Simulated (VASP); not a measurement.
# Si: elastic tensor

Si, Fd-3m (no. 227), 2 atoms in the cell. LDA, elastic tensor by finite differences; PAW potentials Si (LDA set).

Geometry: relaxed with this functional.

## Input

INCAR:
```
ALGO = Normal ; EDIFF = 1E-8
ENCUT = 540 ; GGA = CA
IBRION = 6 ; ISIF = 3
ISMEAR = 0 ; KPAR = 2
LASPH = True ; LCHARG = False
LREAL = False ; LWAVE = False
NELM = 120 ; NFREE = 2
NSW = 1 ; POTIM = 0.015
PREC = Accurate ; SIGMA = 0.02
```

KPOINTS:
```
Automatic mesh
0
Gamma
  12 12 12
  0 0 0
```

POSCAR:
```
Si
1.0
    0.0000000000      2.7014383423      2.7014383423
    2.7014383423      0.0000000000      2.7014383423
    2.7014383423      2.7014383423      0.0000000000
Si
2
Direct
    0.5000000000      0.5000000000      0.5000000000
    0.7500000000      0.7500000000      0.7500000000
```

Commands:
```
cat potpaw_LDA.64/Si/POTCAR > POTCAR
mpirun -np 2 vasp_std > vasp.out
```

## Result

- Bulk modulus (GPa): 96.7
- Shear modulus (GPa): 63.4
- Young's modulus (GPa): 156.0
- Poisson's ratio: 0.231

Elastic tensor (GPa):

|  | xx | yy | zz | yz | xz | xy |
|---|---|---|---|---|---|---|
| xx | 161.1 | 64.5 | 64.5 | 0.0 | -0.0 | 0.0 |
| yy | 64.5 | 161.1 | 64.5 | 0.0 | -0.0 | 0.0 |
| zz | 64.5 | 64.5 | 161.1 | 0.0 | -0.0 | 0.0 |
| yz | 0.0 | 0.0 | 0.0 | 76.0 | 0.0 | -0.0 |
| xz | -0.0 | -0.0 | -0.0 | 0.0 | 76.0 | 0.0 |
| xy | 0.0 | 0.0 | 0.0 | -0.0 | 0.0 | 76.0 |

Limits: the cell was relaxed beforehand at a higher cutoff and on a dense mesh; whether these settings would do for relaxing it wasn't tried.

VASP 6.6.1 took 418 s on 2 cores (Intel Xeon Platinum 8259CL @ 2.50GHz (Skylake/Cascade Lake)), a shared host.
